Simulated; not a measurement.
All numbers below come from DFT PBE, scalar-relativistic, plane waves, PAW. All cells share a 420 eV cutoff and Γ-centred k meshes spaced about 0.3 Å⁻¹ or finer (0.25 for metals, 2π included). No spin polarisation.

Temperature and zero-point effects are left out.

Two forms of B2N were relaxed alike.

1.

```
CELL_PARAMETERS angstrom
2.58227 0.00000 0.00000
-1.29114 2.23631 0.00000
0.00000 0.00000 6.85258
ATOMIC_POSITIONS crystal
B 0.00000 0.00000 0.87267
B 0.00000 0.00000 0.12734
B 0.33333 0.66667 0.57244
B 0.66667 0.33333 0.42756
N 0.33333 0.66667 0.78697
N 0.66667 0.33333 0.21303
```

2.

```
CELL_PARAMETERS angstrom
0.00000 3.20732 7.20745
1.24717 0.00000 7.20745
1.24717 3.20732 0.00000
ATOMIC_POSITIONS crystal
B 0.28887 0.28887 0.71113
B 0.94066 0.94066 0.05934
B 0.71113 0.71113 0.28887
B 0.05934 0.05934 0.94066
N 0.38794 0.38794 0.61206
N 0.61206 0.61206 0.38794
```

Task: Which is lower in energy, and by how much?

Result: Cell 2 is lower, by 16 meV/atom. Cell 1 has space group P-3m1 (No. 164), 6.6 Å³/atom and no gap on its mesh; cell 2 has space group Fmmm (No. 69), 9.6 Å³/atom and no gap. Counting N atoms around B (those within 1.25 times the shortest such distance or 1.15 times the sum of covalent radii; a slash parts the counts of unlike sites), cell 1 has B 1/3 and cell 2 has B 1/2. Cell 1 holds B–B nets (shortest 1.75 Å); cell 2 holds B–B chains (shortest 1.68 Å). Both come from trial cells of a structure search, whose lowest cell (P1, 11.2 Å³/atom) lies 99 meV/atom below the lower of the two.

The k mesh leaves some 4 meV/atom of noise in the energy of each metallic cell. No dispersion correction is applied, so the spacing and binding between layers, chains or molecules are poorly described (Fmmm), and this can change margins and order among such cells. A magnetic state wasn't ruled out in cells without spin, among them P-3m1. Trial moments fell under 0.15 μB along the way in P-3m1 and Fmmm; another start might hold them. With atoms moved at random, cell 2 came back. Cell 1 had no clear such test and can be a saddle point. Some types were kept out of the candidates beforehand, so the set may lack a known form.

The flat, honeycomb-like form is favoured over the dense one by only 16 meV/atom, so the two bonding schemes are nearly balanced and the order is tentative. In cell 2 boron and nitrogen are trigonal, with short sp2 σ bonds and some π bonding within the sheets. Cell 1 is a tetrahedral sp3-like network, which gains extra σ bonds but makes them longer on average and gives up the π contribution. Boron nitride itself shows a similar close contest between layered and dense forms.

The missing gap in both cells probably has a common origin: with boron in excess, there are too few valence electrons to fill the bonding σ states of the tetrahedral network, or to half-fill the π system of the sheets. Pressure should favour cell 1, given its smaller volume. Neither form is the ground state at this composition, since the search found a lower cell, and stability against separation into boron nitride and elemental boron remains untested.

Wall time of the runs, where recorded: PBE single point (4 runs, 6 atoms), 1.4 to 6.8 s each; PBE cell relaxation (3 runs, 6 to 12 atoms), 11 s to 9.8 min each. They ran on one thread of AMD EPYC 9R45 (Zen 5). Launch command: `dft run input.yaml --threads 1 --pin off --max-ram 2560MiB --backend cpu --events-out ev --progress --plain --runs-dir out`. This isn't a like-for-like benchmark. The hosts were shared with other jobs. The program was a development build.
